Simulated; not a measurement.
**CaInSb, relaxation**

The command:

```bash
dft run input.yaml --threads 2 --pin off --max-ram 3584MiB --backend cpu --events-out ev --progress --plain --runs-dir out
```

The input file (plane waves):

```yaml
crystal:
  lattice:
    - [8.08861845, -0.01263472, 0.00577309]
    - [-0.00752346, 4.83942674, 0.00496024]
    - [0.00628695, 0.00907113, 8.75298398]
  atoms:
    - { symbol: Ca, position: [0.024013, 0.285569, 0.685645] }
    - { symbol: Ca, position: [0.468396, 0.734281, 0.233153] }
    - { symbol: Ca, position: [0.524199, 0.26491, 0.775205] }
    - { symbol: Ca, position: [0.954779, 0.700747, 0.292754] }
    - { symbol: Sb, position: [0.249495, 0.262254, 0.391008] }
    - { symbol: Sb, position: [0.216911, 0.765612, 0.90136] }
    - { symbol: Sb, position: [0.785938, 0.23316, 0.113253] }
    - { symbol: Sb, position: [0.722853, 0.746578, 0.600119] }
    - { symbol: In, position: [0.133551, 0.248287, 0.069064] }
    - { symbol: In, position: [0.352475, 0.70514, 0.586831] }
    - { symbol: In, position: [0.636198, 0.295126, 0.444536] }
    - { symbol: In, position: [0.847857, 0.836981, 0.987394] }
kpoints:
  mp_grid: { grid: [3, 4, 2], shift: [0.0, 0.0, 0.5] }
magnetization:
  spin_polarized: false
scf:
  occupations: { method: fermi_dirac }
  lower_state_search: "off"
hamiltonian:
  pseudopotentials: { kind: paw }
  xc: r2scan
basis:
  ecutwfc: 500
  fft_grid_basis: typed
relax:
  max_steps: 80
  cell: { p_target: 5.0 }
  f_tol: 0.03
output:
  forces: true
  stress: true
  eigenvalues: true
  populations: true
  elf: true
  write_potential: true
  volumetric_format: npy
  dos:
    e_range: [-12, 8]
    de: 0.05
    projected: { site_lists: { Ca: [Ca], In: [In], Sb: [Sb] } }
    method: { smearing: { sigma: 0.1, scheme: gaussian } }
  bader: false
checkpoint:
  read: saved_state
```

Origin of the cell: a known structure type with other elements, at an estimated volume, so it need not be a known compound.

The smearing width isn't typed, so it takes its default of 0.1 eV.

The saved state is a converged single point of the same cell.

Excerpt of the output:

```
Pseudopotentials: kind: paw
Pseudopotential: Ca, paw, valence charge 10, recommended cutoff 500 eV (meta_gga), Ca.paw
Pseudopotential: Sb, paw, valence charge 15, recommended cutoff 500 eV (meta_gga), Sb.paw
Pseudopotential: In, paw, valence charge 13, recommended cutoff 500 eV (meta_gga), In.paw
Functional definition: r2SCAN
  exchange = r2scan_x(k0 = k0, k1 = k1, a1 = a1)
  correlation = r2scan_c
Crystal: 12 atoms, lattice volume = 342.628 Å³
Basis set: ecut = 500 eV, 8677 PW (Γ), exchange–correlation on 240×144×256 points (64 copies of the dense FFT grid, shifted against one another)
Bands: 92, of which v1, the nominal top of the filled ones, is band 76 counted from 1 (75 counted from 0)
Symmetry: 1 space group operations
[… 12 lines left out …]
Initial density: read from a saved state, or passed on in memory by an earlier SCF of this step, an earlier step, the calling program or the single point that the run made first
Functional: x = r2scan, c = r2scan; τ floored in thin density (d = 2e-4 eV/Å³)
SCF iter   1: F=-55732.878122 eV  HF=-55732.870924 eV  Δρ=6.31e-4  dr2=8.95e-4  dr2_τ=3.91e-4
SCF iter   2: F=-55732.878559 eV  HF=-55732.878043 eV  Δρ=3.49e-4  dr2=3.60e-4  dr2_τ=7.50e-5
SCF iter   3: F=-55732.878706 eV  HF=-55732.878699 eV  Δρ=6.50e-5  dr2=3.96e-5  dr2_τ=1.39e-6
SCF iter   4: F=-55732.878818 eV  HF=-55732.878814 eV  Δρ=3.40e-5  dr2=6.68e-6  dr2_τ=5.57e-7
SCF iter   5: F=-55732.878820 eV  HF=-55732.878821 eV  Δρ=9.00e-6  dr2=8.95e-7  dr2_τ=1.62e-8
SCF iter   6: F=-55732.878821 eV  HF=-55732.878821 eV  Δρ=3.45e-6  dr2=1.15e-7  dr2_τ=3.27e-9
SCF iter   7: F=-55732.878821 eV  HF=-55732.878821 eV  Δρ=1.43e-6  dr2=2.03e-8  dr2_τ=3.32e-10
relax step   1: F+E_penalty+E_count = -55732.878821 eV  Δ(F+E_penalty+E_count) = +0.000e0 eV  max|allowed force component| = 6.670e0 eV/Å  Δτ_max = 0.0000 Å  P = +7.489 GPa  Ω = 342.628 Å³  ( […]
relax step   2: F+E_penalty+E_count = -55735.357705 eV  Δ(F+E_penalty+E_count) = -2.479e0 eV  max|allowed force component| = 2.209e0 eV/Å  Δτ_max = 0.1947 Å  P = +4.429 GPa  Ω = 342.601 Å³  e […]
relax step   3: F+E_penalty+E_count = -55736.248315 eV  Δ(F+E_penalty+E_count) = -8.906e-1 eV  max|allowed force component| = 1.083e0 eV/Å  Δτ_max = 0.1948 Å  P = +4.890 GPa  Ω = 328.293 Å³ […]
relax step   4: F+E_penalty+E_count = -55736.871794 eV  Δ(F+E_penalty+E_count) = -6.235e-1 eV  max|allowed force component| = 4.933e-1 eV/Å  Δτ_max = 0.2000 Å  P = +5.291 GPa  Ω = 320.931 Å³ […]
relax step   5: F+E_penalty+E_count = -55737.419547 eV  Δ(F+E_penalty+E_count) = -5.478e-1 eV  max|allowed force component| = 3.405e-1 eV/Å  Δτ_max = 0.1956 Å  P = +5.804 GPa  Ω = 315.361 Å³ […]
relax step   6: F+E_penalty+E_count = -55737.555736 eV  Δ(F+E_penalty+E_count) = -1.362e-1 eV  max|allowed force component| = 2.722e-1 eV/Å  Δτ_max = 0.1500 Å  P = +6.629 GPa  Ω = 312.827 Å³ […]
relax step   7: F+E_penalty+E_count = -55737.930741 eV  Δ(F+E_penalty+E_count) = -3.750e-1 eV  max|allowed force component| = 2.341e-1 eV/Å  Δτ_max = 0.0494 Å  P = +5.461 GPa  Ω = 318.275 Å³ […]
relax step   8: F+E_penalty+E_count = -55738.304413 eV  Δ(F+E_penalty+E_count) = -3.737e-1 eV  max|allowed force component| = 2.234e-1 eV/Å  Δτ_max = 0.1335 Å  P = +4.588 GPa  Ω = 324.327 Å³ […]
relax step   9: F+E_penalty+E_count = -55738.544826 eV  Δ(F+E_penalty+E_count) = -2.404e-1 eV  max|allowed force component| = 1.840e-1 eV/Å  Δτ_max = 0.1412 Å  P = +4.298 GPa  Ω = 327.493 Å³ […]
relax step  10: F+E_penalty+E_count = -55738.437821 eV  Δ(F+E_penalty+E_count) = +1.070e-1 eV  max|allowed force component| = 2.257e-1 eV/Å  Δτ_max = 0.1188 Å  P = +4.891 GPa  Ω = 323.482 Å³ […]
relax step  11: F+E_penalty+E_count = -55738.401560 eV  Δ(F+E_penalty+E_count) = +3.626e-2 eV  max|allowed force component| = 2.372e-2 eV/Å  Δτ_max = 0.0489 Å  P = +5.244 GPa  Ω = 321.204 Å³ […]
relax step  12: F+E_penalty+E_count = -55738.444428 eV  Δ(F+E_penalty+E_count) = -4.287e-2 eV  max|allowed force component| = 1.413e-2 eV/Å  Δτ_max = 0.0102 Å  P = +4.911 GPa  Ω = 322.544 Å³ […]
relax step  13: F+E_penalty+E_count = -55738.434338 eV  Δ(F+E_penalty+E_count) = +1.009e-2 eV  max|allowed force component| = 2.183e-3 eV/Å  Δτ_max = 0.0041 Å  P = +5.004 GPa  Ω = 322.192 Å³ […]
relax step  14: F+E_penalty+E_count = -55738.434335 eV  Δ(F+E_penalty+E_count) = +2.389e-6 eV  max|allowed force component| = 2.205e-3 eV/Å  Δτ_max = 0.0000 Å  P = +5.006 GPa  Ω = 322.192 Å³  stress off target by 1.53e-2 GPa […]
SCF 14 converged in 6 iterations: F = -55738.434335 eV  dr2 = 5.45e-11
basis re-selected at this cell: Δ(F+E_penalty+E_count) = +2.389e-6 eV, ΔP = +0.001 GPa vs the last step (what re-selecting the basis moved, of the pressure what is left beyond the Pulay corre […]
SCF converged after 6 iterations
Free energy (F): -55738.434335 eV
Harris-Foulkes:  -55738.434335 eV  (|F-HF|=1.46e-11)
Internal energy: -55738.356783 eV  (E = F + TS)
E sigma→0 (E₀):  -55738.395559 eV
Entropy (-TS):   -0.077553 eV (-6.463 meV/atom)
Fermi energy:    10.166209 eV
--- Per-component energies (eV) ---
  E_band       = -1340.125543
  E_kinetic    = 2922.214626
  E_local      = -13736.590491  (includes V_loc(G=0)·N_el)
  E_nonlocal   = 3174.926401
  E_hartree    = 5670.050165
  E_xc         = -1870.455437
  E_vxc        = -1627.396123  (∫ρ·V_xc dr)
  E_paw        = -38596.014989  (= ΣΔE_a)
  E_vpaw       = -3517.982012  (= ΣTr[D̂ρ^β])
  E_aug_tail   = 0.000011  (compensation charges beyond the density's cutoff)
  E_vtau       = 104.601702  (kinetic-family band-sum trace: ∫τ·v_τ [+ j·A + Jᵃ·Aᵃ] dr)
  E_ewald      = -13307.490740
  E_core_change = 5.003670  (= ΣΔE_core)
  E_smearing   = -0.077553  (= −TS)
  Σ components = -55738.434335   (vs F -55738.434335, Δ=0.00e0)
--- Forces (eV/Å), atoms counted from 1 ---
  atom   1  Ca     0.000611     0.000102    -0.000787
  atom   2  Ca    -0.000730     0.000243    -0.000918
  atom   3  Ca     0.000950    -0.000281     0.000436
  atom   4  Ca    -0.000532     0.000044     0.000842
  atom   5  Sb    -0.000729     0.000478    -0.000432
  atom   6  Sb     0.000955    -0.000275    -0.000578
  atom   7  Sb    -0.000784     0.000471     0.000708
  atom   8  Sb     0.000447    -0.000183     0.000480
  atom   9  In    -0.001495    -0.000821    -0.001788
  atom  10  In     0.001185     0.000228    -0.002201
  atom  11  In    -0.001492     0.000039     0.002037
  atom  12  In     0.001626    -0.000039     0.002206
  max |Σ_I F_I| component: 9.46e-6 eV/Å
--- Stress (GPa, compression-positive) ---
        5.015301       0.000415      -0.000342
        0.000415       4.998015      -0.001755
       -0.000342      -0.001755       5.003724
  P = ⅓ Tr σ = 5.0057 GPa (50.057 kbar)
--- Relaxed structure (13 steps of the walk, 13 accepted, 1 SCFs on fresh bases) ---
  F+E_penalty+E_count = -55738.434335 eV   max|allowed force component| = 2.205e-3 eV/Å   (the final SCF, on the basis selected at the relaxed cell)
  cell:  # Å, volume = 322.1924 Å³
    - [8.505944, 0.001048, -4.870e-5]
    - [-0.000645, 4.251084, 0.000555]
    - [0.000200, -0.000162, 8.910316]
  atoms:
    - { symbol: Ca, position: [0.075652, 0.256586, 0.688056] }
    - { symbol: Ca, position: [0.410466, 0.756496, 0.188079] }
    - { symbol: Ca, position: [0.575633, 0.256625, 0.825332] }
    - { symbol: Ca, position: [0.910466, 0.756463, 0.325311] }
    - { symbol: Sb, position: [0.184402, 0.256435, 0.351276] }
    - { symbol: Sb, position: [0.301700, 0.756648, 0.851295] }
    - { symbol: Sb, position: [0.684400, 0.256499, 0.162100] }
    - { symbol: Sb, position: [0.801715, 0.756580, 0.662098] }
    - { symbol: In, position: [0.104519, 0.256751, 0.042114] }
    - { symbol: In, position: [0.381602, 0.756409, 0.542136] }
    - { symbol: In, position: [0.604538, 0.256436, 0.471268] }
    - { symbol: In, position: [0.881573, 0.756716, 0.971257] }
--- Löwdin populations: 12 sites ---
  site symbol       q [e]
     0     Ca      8.3520
     1     Ca      8.3520
     2     Ca      8.3520
     3     Ca      8.3520
     4     Sb     15.8743
     5     Sb     15.8741
     6     Sb     15.8742
     7     Sb     15.8741
     8     In     13.4403
     9     In     13.4404
    10     In     13.4403
    11     In     13.4403
  spilling = 0.008776 (of n_electrons = 152.000000)
```

Before:

Space group P1 (No. 1); the run's cell has a = 8.089 Å, b = 4.839 Å, c = 8.753 Å, α = 89.88°, β = 89.92°, γ = 90.18°. Shortest distances: In–Sb 2.27 Å, Ca–In 2.89 Å, Ca–Sb 3.08 Å, In–In 3.13 Å.

After:

Space group Pnma (No. 62); the run's cell has a = 8.506 Å, b = 4.251 Å, c = 8.910 Å, α = 89.99°, β = 90.00°, γ = 90.00°. Shortest distances: In–Sb 2.84 Å, In–In 2.92 Å, Ca–Sb 3.14 Å, Ca–In 3.16 Å.

- Enthalpy lowered by: 516.1 meV/atom
- Volume change: -5.96 %
- Final pressure: 5.01 GPa
- Relaxation steps listed: 14

Caveats: no spin-orbit coupling, though heavy elements are present; the given cell is far from equilibrium, with atoms too close or a volume far off; the k mesh is coarse if the cell is a metal.

Time: 810 s of wall time on 2 CPU thread(s) of a shared host, from a saved density.
